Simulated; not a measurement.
Structures of Be2Os: which is lowest?

Plane-wave DFT with scalar-relativistic PAW potentials, cutoff 420 eV, Γ-centred meshes chosen by cell and gap, Gaussian smearing with energies taken to zero width. Every cell was relaxed (cell and atoms) in a run of its own, within the symmetry of its start. Functional: PBE.

Relaxed structures (starts from databases or built by putting these elements on another compound's sites):
A. Immm, 3 atoms in the computed cell, a = 2.454 Å, b = 3.908 Å, c = 6.991 Å; sites (symmetry × multiplicity) Be mm2 × 4, Os mmm × 2; start: built
B. P6/mmm, 3 atoms in the computed cell, a = 3.591 Å, c = 2.686 Å; sites (symmetry × multiplicity) Be -6m2 × 2, Os 6/mmm × 1; start: built

Rank them by energy. Could pressure change the order?

```tsv
structure	group	E − E(lowest) (meV/atom)	V (Å³/atom)	gap on mesh (eV)
B	P6/mmm	0.0	10.00	0.00
A	Immm	351	11.17	0.00
```

B is lowest, 351 meV/atom under A. The lowest is also the densest of these, so pressure wouldn't bring one of the others in at first order. Other structures may lie lower than all of these, and vibrations aren't counted.

Spin-orbit coupling is left out, which matters for the bands of heavy elements.

Cost: of two timed runs behind this (PBE cell relaxation; inputs of 3 atoms), the shorter took 30 s of wall time and the longer 4.7 min, on one thread of Arm Neoverse V1. Launch command: `dft run input.yaml --threads 1 --pin off --max-ram 2560MiB --backend cpu --events-out ev --progress --plain --runs-dir out`. The hosts were shared with other jobs. The program was a development build.
